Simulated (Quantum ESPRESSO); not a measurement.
# KF (Carobbiite): zone-centre phonons, part 3 of 4

Aim: the zone-centre modes of KF (Carobbiite).

Quantum ESPRESSO 7.5; DFT LDA, scalar-relativistic, plane waves, PseudoDojo norm-conserving pseudopotentials.

So far. Step 6 (Zone-centre analysis): The rule moves no optical mode by more than 0.1 cm⁻¹. Step 7 (The LO-TO splitting (1 0 0)): The field moves one mode, from 211 to 340 cm⁻¹; the others stay.

**9. Linear response at Γ, volume × 0.94**

It starts from a fresh copy of the ground state of step 8.

ph.in

```
phonons
&INPUTPH
  prefix = 'x'
  outdir = './tmp'
  fildyn = 's.dyn'
  tr2_ph = 1.0d-18
  epsil  = .true.
/
0.000000000000 0.000000000000 0.000000000000
```

Command:

```console
OMP_NUM_THREADS=1 mpirun -n 4 ph.x -nk 4 -in ph.in > ph.out
```

The program printed:

```text
[banners, grids, parts of the stress and lines that vanish by symmetry left out]
[banner, memory and clock lines left out]
Program PHONON v.7.5

     ./tmp/x.save/

     IMPORTANT: XC functional enforced from input :
     Exchange-correlation= PW
                           (   1   4   0   0   0   0   0)
     Any further DFT definition will be discarded
     Please, verify this is what you really want

     G-vector sticks info

     Reading collected, re-writing distributed wavefunctions in ./tmp/

     Number and degeneracy of irreps per q-point
       N         xq(1)         xq(2)         xq(3)   N irreps
       1   0.000000000   0.000000000   0.000000000       2
        3   3

     Calculation of q =    0.0000000   0.0000000   0.0000000

     phonons

     bravais-lattice index     =            0
     lattice parameter (alat)  =       6.7520  a.u.
     unit-cell volume          =     217.6582 (a.u.)^3
     number of atoms/cell      =            2
     number of atomic types    =            2
     kinetic-energy cut-off    =      92.0000  Ry
     charge density cut-off    =     368.0000  Ry
     convergence threshold     =      1.0E-18
     beta                      =       0.7000
     number of iterations used =            4
     Exchange-correlation= PW
                           (   1   4   0   0   0   0   0)

     celldm(1)=    6.75196  celldm(2)=    0.00000  celldm(3)=    0.00000
     celldm(4)=    0.00000  celldm(5)=    0.00000  celldm(6)=    0.00000

     crystal axes: (cart. coord. in units of alat)
               a(1) = ( -0.7071  0.0000  0.7071 )
               a(2) = (  0.0000  0.7071  0.7071 )
               a(3) = ( -0.7071  0.7071  0.0000 )

     reciprocal axes: (cart. coord. in units 2 pi/alat)
               b(1) = ( -0.7071 -0.7071  0.7071 )
               b(2) = (  0.7071  0.7071  0.7071 )
               b(3) = ( -0.7071  0.7071 -0.7071 )

     Atoms inside the unit cell:

     Cartesian axes

     site n.  atom      mass           positions (alat units)
        1  K      39.0983   tau(    1) = (    0.00000    0.00000    0.00000  )
        2  F      18.9984   tau(    2) = (   -0.70711    0.70711    0.70711  )

     Computing dynamical matrix for
                    q = (   0.0000000   0.0000000   0.0000000 )

     49 Sym.Ops. (with q -> -q+G )

     G cutoff =  424.9601  (  25893 G-vectors)     FFT grid: ( 45, 45, 45)
     number of k points=    29
                       cart. coord. in units 2pi/alat
        k(    1) = (   0.0000000   0.0000000   0.0000000), wk =   0.0039062
        k(    2) = (  -0.0883883   0.0883883  -0.0883883), wk =   0.0312500
        k(    3) = (  -0.1767767   0.1767767  -0.1767767), wk =   0.0312500
        [... further k-points left out ...]

     PseudoPot. # 1 for K  read from file:
     ./pseudo/K.upf
     Pseudo is Norm-conserving + core correction, Zval =  9.0
     Using radial grid of 2170 points,  6 beta functions with:
                l(1) =   0
                l(2) =   0
                l(3) =   1
                l(4) =   1
                l(5) =   2
                l(6) =   2

     PseudoPot. # 2 for F  read from file:
     ./pseudo/F.upf
     Pseudo is Norm-conserving + core correction, Zval =  7.0
     Using radial grid of  824 points,  5 beta functions with:
                l(1) =   0
                l(2) =   0
                l(3) =   1
                l(4) =   1
                l(5) =   2

     Mode symmetry, O_h (m-3m)  point group:

     Electric field:
     Dielectric constant
     Born effective charges as d Force / d E

     Atomic displacements:
     There are    2 irreducible representations

     Representation     1      3 modes -  To be done

     Representation     2      3 modes -  To be done

     Alpha used in Ewald sum =   2.8000

     Electric Fields Calculation

      iter #   1   av.it.:   6.4
      thresh= 1.000E-02 alpha_mix =  0.700 |ddv_scf|^2 =  3.095E-08

      iter #   2   av.it.:  12.5
      thresh= 1.759E-05 alpha_mix =  0.700 |ddv_scf|^2 =  4.864E-09

      iter #   3   av.it.:  12.0
      thresh= 6.974E-06 alpha_mix =  0.700 |ddv_scf|^2 =  2.949E-11

      iter #   4   av.it.:  12.0
      thresh= 5.431E-07 alpha_mix =  0.700 |ddv_scf|^2 =  1.080E-12

      iter #   5   av.it.:  11.6
      thresh= 1.039E-07 alpha_mix =  0.700 |ddv_scf|^2 =  1.523E-14

      iter #   6   av.it.:  12.2
      thresh= 1.234E-08 alpha_mix =  0.700 |ddv_scf|^2 =  1.264E-16

      iter #   7   av.it.:  11.6
      thresh= 1.124E-09 alpha_mix =  0.700 |ddv_scf|^2 =  5.519E-18

      iter #   8   av.it.:  11.8
      thresh= 2.349E-10 alpha_mix =  0.700 |ddv_scf|^2 =  6.942E-21

     End of electric fields calculation

          Dielectric constant in cartesian axis

          (       2.142018814       0.000000000       0.000000000 )
          (       0.000000000       2.142018814      -0.000000000 )
          (       0.000000000      -0.000000000       2.142018814 )

          Effective charges (d Force / dE) in cartesian axis without acoustic sum rule applied (asr)

           atom    1  K     Mean Z*:        1.16203
      Ex  (        1.16203       -0.00000       -0.00000 )
      Ey  (       -0.00000        1.16203        0.00000 )
      Ez  (       -0.00000        0.00000        1.16203 )
           atom    2  F     Mean Z*:       -1.16211
      Ex  (       -1.16211       -0.00000       -0.00000 )
      Ey  (       -0.00000       -1.16211        0.00000 )
      Ez  (       -0.00000        0.00000       -1.16211 )

          Effective charges Sum: Mean:       -0.00009
             -0.00009       -0.00000       -0.00000
             -0.00000       -0.00009        0.00000
             -0.00000        0.00000       -0.00009

          Effective charges (d Force / dE) in cartesian axis with asr applied:
           atom    1  K     Mean Z*:        1.16207
      E*x (        1.16207        0.00000       -0.00000 )
      E*y (        0.00000        1.16207        0.00000 )
      E*z (        0.00000        0.00000        1.16207 )
           atom    2  F     Mean Z*:       -1.16207
      E*x (       -1.16207       -0.00000        0.00000 )
      E*y (       -0.00000       -1.16207       -0.00000 )
      E*z (       -0.00000       -0.00000       -1.16207 )

     Representation #   1 modes #   1   2   3

     Self-consistent Calculation

      iter #   1   av.it.:   7.1
      thresh= 1.000E-02 alpha_mix =  0.700 |ddv_scf|^2 =  7.389E-07

      iter #   2   av.it.:  12.2
      thresh= 8.596E-05 alpha_mix =  0.700 |ddv_scf|^2 =  7.895E-09

      iter #   3   av.it.:  12.8
      thresh= 8.885E-06 alpha_mix =  0.700 |ddv_scf|^2 =  6.407E-10

      iter #   4   av.it.:  12.5
      thresh= 2.531E-06 alpha_mix =  0.700 |ddv_scf|^2 =  6.187E-12

      iter #   5   av.it.:  12.6
      thresh= 2.487E-07 alpha_mix =  0.700 |ddv_scf|^2 =  1.258E-13

      iter #   6   av.it.:  12.3
      thresh= 3.547E-08 alpha_mix =  0.700 |ddv_scf|^2 =  3.644E-16

      iter #   7   av.it.:  12.0
      thresh= 1.909E-09 alpha_mix =  0.700 |ddv_scf|^2 =  1.897E-17

      iter #   8   av.it.:  12.1
      thresh= 4.355E-10 alpha_mix =  0.700 |ddv_scf|^2 =  4.185E-20

     End of self-consistent calculation

     Convergence has been achieved

     Representation #   2 modes #   4   5   6

     Self-consistent Calculation

      iter #   1   av.it.:   7.0
      thresh= 1.000E-02 alpha_mix =  0.700 |ddv_scf|^2 =  6.058E-07

      iter #   2   av.it.:  12.4
      thresh= 7.783E-05 alpha_mix =  0.700 |ddv_scf|^2 =  7.243E-08

      iter #   3   av.it.:  12.1
      thresh= 2.691E-05 alpha_mix =  0.700 |ddv_scf|^2 =  7.868E-10

      iter #   4   av.it.:  11.8
      thresh= 2.805E-06 alpha_mix =  0.700 |ddv_scf|^2 =  1.060E-12

      iter #   5   av.it.:  12.3
      thresh= 1.029E-07 alpha_mix =  0.700 |ddv_scf|^2 =  2.152E-14

      iter #   6   av.it.:  12.1
      thresh= 1.467E-08 alpha_mix =  0.700 |ddv_scf|^2 =  1.216E-16

      iter #   7   av.it.:  12.8
      thresh= 1.103E-09 alpha_mix =  0.700 |ddv_scf|^2 =  8.474E-19

     End of self-consistent calculation

     Convergence has been achieved

     Number of q in the star =    1
     List of q in the star:
          1   0.000000000   0.000000000   0.000000000

          Dielectric constant in cartesian axis

          (       2.142018814       0.000000000       0.000000000 )
          (       0.000000000       2.142018814      -0.000000000 )
          (       0.000000000      -0.000000000       2.142018814 )

          Effective charges (d Force / dE) in cartesian axis without acoustic sum rule applied (asr)

           atom    1  K     Mean Z*:        1.16203
      Ex  (        1.16203       -0.00000       -0.00000 )
      Ey  (       -0.00000        1.16203        0.00000 )
      Ez  (       -0.00000        0.00000        1.16203 )
           atom    2  F     Mean Z*:       -1.16211
      Ex  (       -1.16211       -0.00000       -0.00000 )
      Ey  (       -0.00000       -1.16211        0.00000 )
      Ez  (       -0.00000        0.00000       -1.16211 )

          Effective charges Sum: Mean:       -0.00009
             -0.00009       -0.00000       -0.00000
             -0.00000       -0.00009        0.00000
             -0.00000        0.00000       -0.00009

          Effective charges (d Force / dE) in cartesian axis with asr applied:
           atom    1  K     Mean Z*:        1.16207
      E*x (        1.16207        0.00000       -0.00000 )
      E*y (        0.00000        1.16207        0.00000 )
      E*z (        0.00000        0.00000        1.16207 )
           atom    2  F     Mean Z*:       -1.16207
      E*x (       -1.16207       -0.00000        0.00000 )
      E*y (       -0.00000       -1.16207       -0.00000 )
      E*z (       -0.00000       -0.00000       -1.16207 )

     Diagonalizing the dynamical matrix

     q = (    0.000000000   0.000000000   0.000000000 )

 **************************************************************************
     freq (    1) =      -0.099375 [THz] =      -3.314787 [cm-1]
     freq (    2) =      -0.099375 [THz] =      -3.314787 [cm-1]
     freq (    3) =      -0.099375 [THz] =      -3.314787 [cm-1]
     freq (    4) =       7.300162 [THz] =     243.507205 [cm-1]
     freq (    5) =       7.300162 [THz] =     243.507205 [cm-1]
     freq (    6) =       7.300162 [THz] =     243.507205 [cm-1]
 **************************************************************************

     Mode symmetry, O_h (m-3m)  point group:

     freq (   1-   3) =         -3.3  [cm-1]   --> T_1u G_15  G_4- I
     freq (   4-   6) =        243.5  [cm-1]   --> T_1u G_15  G_4- I
```

It took 79 s on 4 MPI ranks of Intel Xeon Platinum 8559C (Emerald Rapids), shared host; 5.2 min of CPU time.

Numbers from this step:

```yaml
miss_of_the_charge_sum_rule: 8.00e-5 e
largest_acoustic_frequency_at_the_zone_centre_before_the_sum_rule: -3.31 cm⁻¹
highest_optical_zone_centre_mode_no_lo_to_term: 243.5 cm⁻¹
lowest_optical_zone_centre_mode: 243.5 cm⁻¹
mean_high_frequency_dielectric_constant: 2.142
largest_born_charge_in_size_third_of_the_trace: 1.162 e
```

Born charge (rows field, columns displacement), before the sum rule (e), principal values of the symmetric part by kind of site:

```csv
atom,atoms with these values,low,middle,high,mean
K1,1,1.16,1.16,1.16,1.16
F2,1,-1.16,-1.16,-1.16,-1.16
```

In full for K1:

```
1.16 0.00 0.00
0.00 1.16 0.00
0.00 0.00 1.16
```

High-frequency dielectric tensor:

```
2.14 0.00 0.00
0.00 2.14 0.00
0.00 0.00 2.14
```

The highest optical mode without the LO-TO term lies at 243.5 cm⁻¹.

**10. Ground state, volume × 0.97**

scf.in

```
&CONTROL
  calculation = 'scf'
  prefix      = 'x'
  outdir      = './tmp'
  pseudo_dir  = './pseudo'
  tprnfor     = .true.
  tstress     = .true.
/
&SYSTEM
  ibrav       = 0
  nat         = 2
  ntyp        = 2
  ecutwfc     = 92.0
  occupations = 'fixed'
  nbnd        = 10
/
&ELECTRONS
  conv_thr         = 1.0d-12
  mixing_beta      = 0.7
  electron_maxstep = 100
/
ATOMIC_SPECIES
 K      39.0983  K.upf
 F      18.9984  F.upf
CELL_PARAMETERS angstrom
    -2.553078209    0.000000000    2.553078209
     0.000000000    2.553078209    2.553078209
    -2.553078209    2.553078209    0.000000000
ATOMIC_POSITIONS crystal
 K      0.000000000   0.000000000   0.000000000
 F      0.500000000   0.500000000   0.500000000
K_POINTS automatic
 8 8 8 0 0 0
```

Command:

```console
OMP_NUM_THREADS=1 mpirun -n 4 pw.x -nk 4 -in scf.in > scf.out
```

The program printed:

```text
[banners, grids, parts of the stress and lines that vanish by symmetry left out]
[banner, memory and clock lines left out]
Program PWSCF v.7.5

[...]
kinetic-energy cutoff     =      92.0000  Ry
     charge density cutoff     =     368.0000  Ry
     scf convergence threshold =      1.0E-12
[...]
Exchange-correlation= SLA  PW   NOGX NOGC
                           (   1   4   0   0   0   0   0)
[...]
48 Sym. Ops., with inversion, found
[...]
number of k points=    29
[...]
End of self-consistent calculation
[...]
highest occupied, lowest unoccupied level (ev):     2.1333    8.7096
!    total energy              =    -109.23265823 Ry
[...]
convergence has been achieved in  11 iterations
[...]
atom    1 type  1   force =     0.00000000    0.00000000   -0.00000000
     atom    2 type  2   force =     0.00000000    0.00000000    0.00000000
     Total force =     0.000000     Total SCF correction =     0.000000
[...]
total   stress  (Ry/bohr**3)                   (kbar)     P=       14.37
[...]
XML data file, charge density, pseudopotentials, collected wavefunctions
```

Wall time 5.4 s (4 MPI ranks).

Read from the output:

* volume per atom: 16.64 Å³
* pressure: 1.437 GPa
* gap on the k-mesh: 6.576 eV

**11. Linear response at Γ, volume × 0.97**

It starts from a fresh copy of the ground state of step 10.

ph.in is that of step 9.

Command:

```console
OMP_NUM_THREADS=1 mpirun -n 4 ph.x -nk 4 -in ph.in > ph.out
```

The program printed:

```text
[banners, grids, parts of the stress and lines that vanish by symmetry left out]
[banner, memory and clock lines left out]
Program PHONON v.7.5

[...]
Exchange-correlation= PW
                           (   1   4   0   0   0   0   0)
[...]
kinetic-energy cut-off    =      92.0000  Ry
     charge density cut-off    =     368.0000  Ry
     convergence threshold     =      1.0E-18
[...]
Exchange-correlation= PW
                           (   1   4   0   0   0   0   0)
[...]
q = (   0.0000000   0.0000000   0.0000000 )
     49 Sym.Ops. (with q -> -q+G )
     G cutoff =  433.9544  (  26717 G-vectors)     FFT grid: ( 45, 45, 45)
     number of k points=    29
[...]
Mode symmetry, O_h (m-3m)  point group:
[...]
Dielectric constant
[...]
End of electric fields calculation
          Dielectric constant in cartesian axis
          (       2.117984476       0.000000000       0.000000000 )
[...]
Ey  (       -0.00000        1.15605        0.00000 )
      Ez  (       -0.00000        0.00000        1.15605 )
           atom    2  F     Mean Z*:       -1.15613
      Ex  (       -1.15613       -0.00000       -0.00000 )
      Ey  (       -0.00000       -1.15613        0.00000 )
      Ez  (       -0.00000        0.00000       -1.15613 )
          Effective charges Sum: Mean:       -0.00008
[...]
Effective charges (d Force / dE) in cartesian axis with asr applied:
           atom    1  K     Mean Z*:        1.15609
[...]
atom    2  F     Mean Z*:       -1.15609
[...]
q = (    0.000000000   0.000000000   0.000000000 )
[...]
freq (    1) =      -0.099230 [THz] =      -3.309945 [cm-1]
     freq (    2) =      -0.099230 [THz] =      -3.309945 [cm-1]
     freq (    3) =      -0.099230 [THz] =      -3.309945 [cm-1]
     freq (    4) =       6.800922 [THz] =     226.854351 [cm-1]
     freq (    5) =       6.800922 [THz] =     226.854351 [cm-1]
     freq (    6) =       6.800922 [THz] =     226.854351 [cm-1]
[...]
Mode symmetry, O_h (m-3m)  point group:
     freq (   1-   3) =         -3.3  [cm-1]   --> T_1u G_15  G_4- I
     freq (   4-   6) =        226.9  [cm-1]   --> T_1u G_15  G_4- I
```

Run time: 80 s. Hardware: 4 MPI ranks.

Numbers from this step:

```
highest optical zone-centre mode (no LO-TO term) : 226.8 cm⁻¹
lowest optical zone-centre mode                  : 226.8 cm⁻¹
mean high-frequency dielectric constant          : 2.118
largest Born charge in size (third of the trace) : 1.156 e
```

Born charge (rows field, columns displacement), before the sum rule (e), principal values of the symmetric part by kind of site:

| atom | atoms with these values | low | middle | high | mean |
| --- | --- | --- | --- | --- | --- |
| K1 | 1 | 1.16 | 1.16 | 1.16 | 1.16 |
| F2 | 1 | -1.16 | -1.16 | -1.16 | -1.16 |

In full for F2:

```
-1.16  0.00  0.00
 0.00 -1.16  0.00
 0.00  0.00 -1.16
```

The highest optical mode without the LO-TO term lies at 226.8 cm⁻¹, -16.7 from the run before.

**12. Self-consistent run for the response, volume × 1.03**

Edit scf.in of step 10 so:

```diff
@@ -25,5 +25,5 @@
 CELL_PARAMETERS angstrom
-    -2.553078209    0.000000000    2.553078209
-     0.000000000    2.553078209    2.553078209
-    -2.553078209    2.553078209    0.000000000
+    -2.604669447    0.000000000    2.604669447
+     0.000000000    2.604669447    2.604669447
+    -2.604669447    2.604669447    0.000000000
 ATOMIC_POSITIONS crystal
```

Command:

```console
OMP_NUM_THREADS=1 mpirun -n 4 pw.x -nk 4 -in scf.in > scf.out
```

The program printed:

```text
[banners, grids, parts of the stress and lines that vanish by symmetry left out]
[banner, memory and clock lines left out]
Program PWSCF v.7.5

[...]
kinetic-energy cutoff     =      92.0000  Ry
     charge density cutoff     =     368.0000  Ry
     scf convergence threshold =      1.0E-12
[...]
Exchange-correlation= SLA  PW   NOGX NOGC
                           (   1   4   0   0   0   0   0)
[...]
48 Sym. Ops., with inversion, found
[...]
number of k points=    29
[...]
End of self-consistent calculation
[...]
highest occupied, lowest unoccupied level (ev):     1.6488    7.8760
!    total energy              =    -109.23269595 Ry
[...]
convergence has been achieved in  12 iterations
[...]
atom    1 type  1   force =     0.00000000    0.00000000    0.00000000
     atom    2 type  2   force =    -0.00000000    0.00000000   -0.00000000
     Total force =     0.000000     Total SCF correction =     0.000000
[...]
total   stress  (Ry/bohr**3)                   (kbar)     P=      -12.11
[...]
XML data file, charge density, pseudopotentials, collected wavefunctions
```

Elapsed: 5.9 s, on 4 MPI ranks.

Numbers from this step:

```
volume per atom   : 17.67 Å³
pressure          : -1.211 GPa
gap on the k-mesh : 6.227 eV
```

**13. Linear response at Γ, volume × 1.03**

It starts from a fresh copy of the ground state of step 12.

ph.in is that of step 11.

Command:

```console
OMP_NUM_THREADS=1 mpirun -n 4 ph.x -nk 4 -in ph.in > ph.out
```

The program printed:

```text
[banners, grids, parts of the stress and lines that vanish by symmetry left out]
[banner, memory and clock lines left out]
Program PHONON v.7.5

[...]
Exchange-correlation= PW
                           (   1   4   0   0   0   0   0)
[...]
kinetic-energy cut-off    =      92.0000  Ry
     charge density cut-off    =     368.0000  Ry
     convergence threshold     =      1.0E-18
[...]
Exchange-correlation= PW
                           (   1   4   0   0   0   0   0)
[...]
q = (   0.0000000   0.0000000   0.0000000 )
     49 Sym.Ops. (with q -> -q+G )
     G cutoff =  451.6698  (  28475 G-vectors)     FFT grid: ( 45, 45, 45)
     number of k points=    29
[...]
Mode symmetry, O_h (m-3m)  point group:
[...]
Dielectric constant
[...]
End of electric fields calculation
          Dielectric constant in cartesian axis
          (       2.073960225      -0.000000000      -0.000000000 )
[...]
Ey  (       -0.00000        1.14625       -0.00000 )
      Ez  (        0.00000       -0.00000        1.14625 )
           atom    2  F     Mean Z*:       -1.14632
      Ex  (       -1.14632        0.00000        0.00000 )
      Ey  (        0.00000       -1.14632       -0.00000 )
      Ez  (        0.00000       -0.00000       -1.14632 )
          Effective charges Sum: Mean:       -0.00007
[...]
Effective charges (d Force / dE) in cartesian axis with asr applied:
           atom    1  K     Mean Z*:        1.14629
[...]
atom    2  F     Mean Z*:       -1.14629
[...]
q = (    0.000000000   0.000000000   0.000000000 )
[...]
freq (    1) =      -0.098033 [THz] =      -3.270019 [cm-1]
     freq (    2) =      -0.098033 [THz] =      -3.270019 [cm-1]
     freq (    3) =      -0.098033 [THz] =      -3.270019 [cm-1]
     freq (    4) =       5.869513 [THz] =     195.785892 [cm-1]
     freq (    5) =       5.869513 [THz] =     195.785892 [cm-1]
     freq (    6) =       5.869513 [THz] =     195.785892 [cm-1]
[...]
Mode symmetry, O_h (m-3m)  point group:
     freq (   1-   3) =         -3.3  [cm-1]   --> T_1u G_15  G_4- I
     freq (   4-   6) =        195.8  [cm-1]   --> T_1u G_15  G_4- I
```

Run time: 81 s. Hardware: 4 MPI ranks; 5.4 min of CPU time.

This step gave:

```yaml
miss_of_the_charge_sum_rule: 7.00e-5 e
largest_acoustic_frequency_at_the_zone_centre_before_the_sum_rule: -3.27 cm⁻¹
highest_optical_zone_centre_mode_no_lo_to_term: 195.8 cm⁻¹
lowest_optical_zone_centre_mode: 195.8 cm⁻¹
mean_high_frequency_dielectric_constant: 2.074
largest_born_charge_in_size_third_of_the_trace: 1.146 e
```

Born charge (rows field, columns displacement), before the sum rule (e), principal values of the symmetric part by kind of site:

```csv
atom,atoms with these values,low,middle,high,mean
K1,1,1.15,1.15,1.15,1.15
F2,1,-1.15,-1.15,-1.15,-1.15
```

In full for F2:

```
-1.15  0.00  0.00
 0.00 -1.15  0.00
 0.00  0.00 -1.15
```

The highest optical mode without the LO-TO term lies at 195.8 cm⁻¹, -31.1 from the run before.

(Part 3 of 4 ends here.)

[Host names and launcher messages were left out of these logs when they were recorded.]

[Logs are printed without paths, hosts, clocks, repeated set-up lines and the standing remarks that a program may print on its own settings, such as how far it seeks lower states.]

[Hosts, paths, dates, database ids (printed as entryN), source tags and the programs' standing remarks are cut or masked in the printed files.]
